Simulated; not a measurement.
A run on a 6-atom cell of MoWSe₄ built on the 2H bulk structure (relaxed group P-6m2) left the output below. The cell was relaxed beforehand with r2SCAN+rVV10.

The cell given to it:
```
W Mo Se
1.0
     3.30246    0.00000    0.00000
    -1.65123    2.86001    0.00000
     0.00000    0.00000   13.12191
W Mo Se
1 1 4
Cartesian
  1.6512 0.9533 0.0000
  0.0000 1.9067 6.5610
  0.0000 1.9067 1.6646
  1.6512 0.9533 8.2193
  0.0000 1.9067 11.4573
  1.6512 0.9533 4.9026
```

The log, with set-up remarks and timings taken out:
```
scf.n_extra_bands = 5 over 46 filled bands (N_el = 92.0): the run solves 51 bands
Pseudopotential: W, paw, valence charge 14, recommended cutoff 420 eV
Pseudopotential: Mo, paw, valence charge 14, recommended cutoff 420 eV
Pseudopotential: Se, paw, valence charge 16, recommended cutoff 420 eV
Crystal: 6 atoms, lattice volume = 123.938 Å³
Basis set: ecut = 420 eV, 2467 PW (Γ)
Symmetry: 12 space group operations
Space group: P-6m2 (ITA 187)
k-points: 38 of 288 (time reversal used)
preconditioner: auto → Resta (q_TF=auto, 2.596 Å⁻¹)  ε∞=8.1  [insulator: Δε(μ)=0.980 eV  σ=0.020 eV  ℏωp=20.0 eV]
SCF 1 converged in 9 iterations: F = -37220.816267 eV  dr2 = 2.32e-8
NSCF: frozen V_eff on 93 k-points
Free energy (F): -37220.816267 eV
Fermi energy:    12.770154 eV
--- Per-component energies (eV) ---
  E_band       = -1689.343538
  E_kinetic    = 1369.258306
  E_local      = -11952.751372
  E_nonlocal   = -2237.737769
  E_hartree    = 5694.965940
  E_xc         = -869.474301
  E_vxc        = -863.588618
  E_paw        = -19409.726941
  E_vpaw       = 605.541684
  E_ewald      = -9815.347747
--- Forces (eV/Å), atoms counted from 1 ---
  atom   1  W       0.00000      0.00000      0.00000
  atom   2  Mo      0.00000      0.00000      0.00000
  atom   3  Se      0.00000      0.00000      0.27709
  atom   4  Se      0.00000      0.00000      0.19223
  atom   5  Se      0.00000      0.00000    -0.27709
  atom   6  Se      0.00000      0.00000    -0.19223
--- Stress (GPa, compression-positive) ---
        2.441381       0.000000       0.000000
        0.000000       2.441381       0.000000
        0.000000       0.000000       4.019310
  P = ⅓ Tr σ = 2.9674 GPa (29.674 kbar)
--- Band table (eV; the first three rows and the last of 38) ---
  k-point 0: bands = […, 10.7014, 10.8071, 10.8071, 11.2871, 11.2987, 12.3102, 14.7522, 14.7522, 14.9763, 14.9763, …]
  k-point 1: bands = […, 10.7056, 10.7056, 10.8029, 10.8029, 12.0307, 12.1683, 14.7480, 14.7480, 14.9628, 14.9628, …]
  k-point 2: bands = […, 10.5423, 10.6331, 10.7577, 11.3040, 11.5008, 12.1532, 14.5140, 14.6325, 14.8203, 14.8236, …]
  k-point 37: bands = […, 8.9623, 9.0595, 9.7056, 9.7190, 11.8600, 12.0380, 13.3612, 13.6406, 14.4440, 14.8575, …]
```

**Question.** Which of these blocks stood in the input: relax, gw, phonons, dielectric, magnetization (spin_orbit)?

**Answer.** None of them. A single point prints forces and stress when the output block asks for them.

**Question.** Which k mesh was typed?

**Answer.** 12×12×2, Γ-centred. The answer isn't unique; the calculation gave this one.

**Question.** How were the bands filled?

**Answer.** With smearing of width σ = 0.02 eV (Fermi-Dirac in this run).

**Question.** Which functional?

**Answer.** PBE. Close relatives of this functional can't be ruled out from these lines alone.

Command: `dft run input.yaml --threads 4 --pin off --max-ram 6451MiB --backend cpu --events-out ev --progress --plain --runs-dir out`. Wall time 20 s on 4 threads of Intel(R) Xeon(R) Processor @ 2.50GHz (Skylake/Cascade Lake) (shared host), load about 0.9 per core; peak host memory 0.7 GiB.

The structure was generated, not taken from experiment, and needn't be the ground state; spin polarisation is off.

Spin-orbit coupling is left out, which matters wherever the heavy atoms make up the band edges.
